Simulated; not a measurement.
The elements of this relaxed trial crystal are hidden behind letters.

```
lattice vectors (Å)
   1.7533    1.0123    7.2873
  -1.7533    1.0123    7.2873
   0.0000   -2.0245    7.2873
fractional positions
X 0.4026 0.4026 0.4026
X 0.5974 0.5974 0.5974
Z 0.7919 0.7919 0.7919
Z 0.2081 0.2081 0.2081
Z 0.0000 0.0000 0.0000
```

All numbers below come from an electronic-structure code, DFT PBE, scalar-relativistic, plane waves, PAW. Plane waves to 420 eV, a 12×12×12 mesh through Γ for the 5-atom cell and 0.10 eV Gaussian smearing; no spin polarisation.

| Property | Result |
| --- | --- |
| Space group | R-3m (No. 166) |
| Conventional cell | a = 3.507 Å, c = 21.862 Å |
| Volume per atom | 15.52 Å³ |
| Density | 3.19 g/cm³ |
| Formation energy | +0.07 eV/atom |
| Gap on the 12×12×12 mesh of the 5-atom cell | 0 eV (a metal) |

Energies are uncorrected and count from the elements' standard states at the same level.

Q: X is a p-block element of period 3 and Z is a p-block element of period 3. Which elements are they?

A: X = Si, Z = P, so the formula is Si2P3, here in the tetradymite type. Density times volume gives a mean mass of 3.19 × 15.52/1.6605 = 29.8 u per atom, and this set has 29.8 u. Among the elements that the hints allow, noble gases aside, only these give it. Around Si lie 3 P at 2.37 Å and 3 P at 2.53 Å; P on a site of symmetry 3m has 3 Si at 2.37 Å and 3 P at 2.72 Å; P on a site of symmetry -3m has 6 Si at 2.53 Å.

An odd number of electrons in the primitive cell allows no gap without spin; a larger cell or a magnetic state could open one. The cell is a metal run without spin; a magnetic state may lie lower. Symmetry constrained the relaxation, so the result can be a saddle point. Another cell of the same search, in P-3m1, lies 168 meV/atom lower, so this cell isn't the stable form at this level.

Time and hardware: 3 of the runs behind this (PBE cell relaxation; inputs of 5 to 10 atoms) took 24 s to 3.3 min of wall time each, on one thread of Intel Xeon at 2.5 GHz (Skylake/Cascade Lake). Launch command: `dft run input.yaml --threads 1 --pin off --max-ram 2560MiB --backend cpu --events-out ev --progress --plain --runs-dir out`. The hosts were shared, and the program was a development build.
